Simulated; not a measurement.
# BaTe: vibrational free energy, entropy and heat capacity

Computed with DFT PBE, scalar-relativistic, plane waves, PAW. Settings: 420 eV plane-wave cutoff, Γ-centred 6×6×4 mesh, fixed occupations. No spin polarisation. Phonons by linear response, acoustic sum rule imposed.

Equilibrium structure at this level:
```xyz
4
Lattice="4.8984 0.0000 0.0000 -2.4492 4.2421 0.0000 0.0000 0.0000 8.5925" Properties=species:S:1:pos:R:3 pbc="T T T"
Ba    0.0000    0.0000    0.0000
Ba    0.0000    0.0000    4.2962
Te    0.0000    2.8281    6.4443
Te    2.4492    1.4140    2.1481
```

It was reached by relaxing an invented guess, and it needn't be the stable form of this composition. Spin–orbit coupling is left out, which matters for heavy elements. The q mesh is coarse, so values between its points are rough.

Force constants from linear response on a 2×2×1 q mesh, interpolated to a fine mesh.

Phonon density of states, in bins of 2 cm⁻¹:
```json
{"bin centre (cm⁻¹)": "1", "share of modes (%)": "0.0"}
{"bin centre (cm⁻¹)": "3", "share of modes (%)": "0.0"}
{"bin centre (cm⁻¹)": "5", "share of modes (%)": "0.0"}
{"bin centre (cm⁻¹)": "7", "share of modes (%)": "0.0"}
{"bin centre (cm⁻¹)": "9", "share of modes (%)": "0.0"}
{"bin centre (cm⁻¹)": "11", "share of modes (%)": "0.0"}
{"bin centre (cm⁻¹)": "13", "share of modes (%)": "0.1"}
{"bin centre (cm⁻¹)": "15", "share of modes (%)": "0.1"}
{"bin centre (cm⁻¹)": "17", "share of modes (%)": "0.1"}
{"bin centre (cm⁻¹)": "19", "share of modes (%)": "0.1"}
{"bin centre (cm⁻¹)": "21", "share of modes (%)": "0.2"}
{"bin centre (cm⁻¹)": "23", "share of modes (%)": "0.2"}
{"bin centre (cm⁻¹)": "25", "share of modes (%)": "0.3"}
{"bin centre (cm⁻¹)": "27", "share of modes (%)": "0.3"}
{"bin centre (cm⁻¹)": "29", "share of modes (%)": "0.4"}
{"bin centre (cm⁻¹)": "31", "share of modes (%)": "0.6"}
{"bin centre (cm⁻¹)": "33", "share of modes (%)": "0.7"}
{"bin centre (cm⁻¹)": "35", "share of modes (%)": "0.8"}
{"bin centre (cm⁻¹)": "37", "share of modes (%)": "1.1"}
{"bin centre (cm⁻¹)": "39", "share of modes (%)": "1.3"}
{"bin centre (cm⁻¹)": "41", "share of modes (%)": "1.4"}
{"bin centre (cm⁻¹)": "43", "share of modes (%)": "1.7"}
{"bin centre (cm⁻¹)": "45", "share of modes (%)": "1.8"}
{"bin centre (cm⁻¹)": "47", "share of modes (%)": "2.1"}
{"bin centre (cm⁻¹)": "49", "share of modes (%)": "2.5"}
{"bin centre (cm⁻¹)": "51", "share of modes (%)": "3.0"}
{"bin centre (cm⁻¹)": "53", "share of modes (%)": "3.1"}
{"bin centre (cm⁻¹)": "55", "share of modes (%)": "3.3"}
{"bin centre (cm⁻¹)": "57", "share of modes (%)": "3.2"}
{"bin centre (cm⁻¹)": "59", "share of modes (%)": "2.2"}
{"bin centre (cm⁻¹)": "61", "share of modes (%)": "2.8"}
{"bin centre (cm⁻¹)": "63", "share of modes (%)": "2.4"}
{"bin centre (cm⁻¹)": "65", "share of modes (%)": "1.5"}
{"bin centre (cm⁻¹)": "67", "share of modes (%)": "1.2"}
{"bin centre (cm⁻¹)": "69", "share of modes (%)": "2.0"}
{"bin centre (cm⁻¹)": "71", "share of modes (%)": "3.4"}
{"bin centre (cm⁻¹)": "73", "share of modes (%)": "4.0"}
{"bin centre (cm⁻¹)": "75", "share of modes (%)": "2.8"}
{"bin centre (cm⁻¹)": "77", "share of modes (%)": "2.2"}
{"bin centre (cm⁻¹)": "79", "share of modes (%)": "2.2"}
{"bin centre (cm⁻¹)": "81", "share of modes (%)": "4.8"}
{"bin centre (cm⁻¹)": "83", "share of modes (%)": "5.6"}
{"bin centre (cm⁻¹)": "85", "share of modes (%)": "3.1"}
{"bin centre (cm⁻¹)": "87", "share of modes (%)": "4.7"}
{"bin centre (cm⁻¹)": "89", "share of modes (%)": "4.8"}
{"bin centre (cm⁻¹)": "91", "share of modes (%)": "3.8"}
{"bin centre (cm⁻¹)": "93", "share of modes (%)": "2.6"}
{"bin centre (cm⁻¹)": "95", "share of modes (%)": "2.0"}
{"bin centre (cm⁻¹)": "97", "share of modes (%)": "1.6"}
{"bin centre (cm⁻¹)": "99", "share of modes (%)": "1.5"}
{"bin centre (cm⁻¹)": "101", "share of modes (%)": "1.6"}
{"bin centre (cm⁻¹)": "103", "share of modes (%)": "1.3"}
{"bin centre (cm⁻¹)": "105", "share of modes (%)": "1.1"}
{"bin centre (cm⁻¹)": "107", "share of modes (%)": "1.0"}
{"bin centre (cm⁻¹)": "109", "share of modes (%)": "0.9"}
{"bin centre (cm⁻¹)": "111", "share of modes (%)": "0.8"}
{"bin centre (cm⁻¹)": "113", "share of modes (%)": "0.7"}
{"bin centre (cm⁻¹)": "115", "share of modes (%)": "0.6"}
{"bin centre (cm⁻¹)": "117", "share of modes (%)": "0.6"}
{"bin centre (cm⁻¹)": "119", "share of modes (%)": "0.5"}
{"bin centre (cm⁻¹)": "121", "share of modes (%)": "0.4"}
{"bin centre (cm⁻¹)": "123", "share of modes (%)": "0.3"}
{"bin centre (cm⁻¹)": "125", "share of modes (%)": "0.3"}
{"bin centre (cm⁻¹)": "127", "share of modes (%)": "0.2"}
{"bin centre (cm⁻¹)": "129", "share of modes (%)": "0.1"}
{"bin centre (cm⁻¹)": "131", "share of modes (%)": "0.1"}
{"bin centre (cm⁻¹)": "133", "share of modes (%)": "0.0"}
{"bin centre (cm⁻¹)": "135", "share of modes (%)": "0.0"}
{"bin centre (cm⁻¹)": "137", "share of modes (%)": "0.0"}
```

(1) Give the zero-point energy per atom.

(2) How large are the vibrational entropy and heat capacity at 300 K?

(3) Tabulate them against temperature.

Results:

(1) 13.7 meV.

(2) S = 6.30 k_B and C_V = 2.97 k_B per atom, 99 % of the Dulong–Petit value.

(3)
```
T (K)  F_vib (meV/atom)  S (k_B/atom)  C_V (k_B/atom)
  100               1.4          3.13            2.72
  200             -34.9          5.10            2.92
  300             -84.4          6.30            2.97
  400            -142.5          7.15            2.98
  500            -207.2          7.82            2.99
  600            -277.0          8.36            2.99
  700            -351.1          8.83            2.99
  800            -428.9          9.23            2.99
  900            -510.0          9.58            3.00
 1000            -593.9          9.89            3.00
```

Cost: the PBE phonon run behind this took 7.5 min on one thread of Intel Xeon Platinum 8375C (Ice Lake), with a peak memory of 1.6 GiB. Launch command: `dft run input.yaml --threads 1 --pin off --max-ram 2048MiB --backend cpu --events-out ev --progress --plain --runs-dir out`. The host was shared, so the time is rough. The program was a development build.
